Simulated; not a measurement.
Theory: DFT PBE, scalar-relativistic, plane waves, PAW. All cells share a 420 eV cutoff and Γ-centred k meshes spaced at most about 0.3 Å⁻¹ (about 0.25 or finer for metals, 2π included). No spin polarisation.

Temperature and zero-point effects are left out.

Question: Order these relaxed structures of MgSi3N by energy, lowest first, with the energy over the lowest of them.
A.

```cif
data_structure
_symmetry_space_group_name_H-M 'Pm'
_symmetry_Int_Tables_number 6
_cell_length_a 4.8929
_cell_length_b 2.9767
_cell_length_c 5.9144
_cell_angle_alpha 90.000
_cell_angle_beta 107.706
_cell_angle_gamma 90.000
_cell_volume 82.06
loop_
_atom_site_label
_atom_site_type_symbol
_atom_site_symmetry_multiplicity
_atom_site_Wyckoff_symbol
_atom_site_fract_x
_atom_site_fract_y
_atom_site_fract_z
_atom_site_occupancy
Mg1 Mg 1 b 0.14711 0.50000 0.06038 1
Si1 Si 1 a 0.95483 0.00000 0.41606 1
Si2 Si 1 a 0.52733 0.00000 0.90952 1
Si3 Si 1 a 0.49733 0.00000 0.50844 1
N1 N 1 a 0.87341 0.00000 0.10560 1
```

B.

```cif
data_structure
_symmetry_space_group_name_H-M 'P4mm'
_symmetry_Int_Tables_number 99
_cell_length_a 4.1979
_cell_length_b 4.1979
_cell_length_c 4.0695
_cell_angle_alpha 90.000
_cell_angle_beta 90.000
_cell_angle_gamma 90.000
_cell_volume 71.72
loop_
_atom_site_label
_atom_site_type_symbol
_atom_site_symmetry_multiplicity
_atom_site_Wyckoff_symbol
_atom_site_fract_x
_atom_site_fract_y
_atom_site_fract_z
_atom_site_occupancy
Mg1 Mg 1 a 0.00000 0.00000 0.98899 1
Si1 Si 2 c 0.00000 0.50000 0.47884 1
Si2 Si 1 b 0.50000 0.50000 0.12986 1
N1 N 1 b 0.50000 0.50000 0.69608 1
```

C.

```cif
data_structure
_symmetry_space_group_name_H-M 'Cmmm'
_symmetry_Int_Tables_number 65
_cell_length_a 4.6494
_cell_length_b 8.2531
_cell_length_c 5.1690
_cell_angle_alpha 90.000
_cell_angle_beta 90.000
_cell_angle_gamma 90.000
_cell_volume 198.34
loop_
_atom_site_label
_atom_site_type_symbol
_atom_site_symmetry_multiplicity
_atom_site_Wyckoff_symbol
_atom_site_fract_x
_atom_site_fract_y
_atom_site_fract_z
_atom_site_occupancy
Mg1 Mg 2 d 0.00000 0.00000 0.50000 1
Si1 Si 4 i 0.00000 0.29010 0.00000 1
Si2 Si 2 a 0.00000 0.00000 0.00000 1
N1 N 2 b 0.50000 0.00000 0.00000 1
```

D.

```cif
data_structure
_symmetry_space_group_name_H-M 'Pm-3m'
_symmetry_Int_Tables_number 221
_cell_length_a 4.1595
_cell_length_b 4.1595
_cell_length_c 4.1595
_cell_angle_alpha 90.000
_cell_angle_beta 90.000
_cell_angle_gamma 90.000
_cell_volume 71.96
loop_
_atom_site_label
_atom_site_type_symbol
_atom_site_symmetry_multiplicity
_atom_site_Wyckoff_symbol
_atom_site_fract_x
_atom_site_fract_y
_atom_site_fract_z
_atom_site_occupancy
Mg1 Mg 1 a 0.00000 0.00000 0.00000 1
Si1 Si 3 c 0.00000 0.50000 0.50000 1
N1 N 1 b 0.50000 0.50000 0.50000 1
```

Answer: A (0 meV/atom), C (528 meV/atom), B (543 meV/atom), D (647 meV/atom). Forms: A Pm; C Cmmm; B P4mm; D antiperovskite type, Pm-3m. Counting Mg or Si atoms around N (for each partner element, those within 1.25 times its shortest distance or 1.15 times the sum of covalent radii, where it is the nearest in units of that sum or under 1.3): A has N 4; C has N 2; B has N 1; D has N 6. A holds Si–Si chains (shortest 2.33 Å); C holds Si–Si nets (shortest 2.39 Å); B holds Si–Si nets (shortest 2.53 Å) (bonds between like non-metal atoms; other contacts aren't counted). Origin: A, invented, then shaken at random and relaxed again; B, C and D, invented.

The k mesh leaves some 4 meV/atom of noise in the energy of each metallic cell. Cells relaxed within their symmetry can be saddle points. Some structure types and database cells were kept out of the candidates from the start, so a known form may be missing.
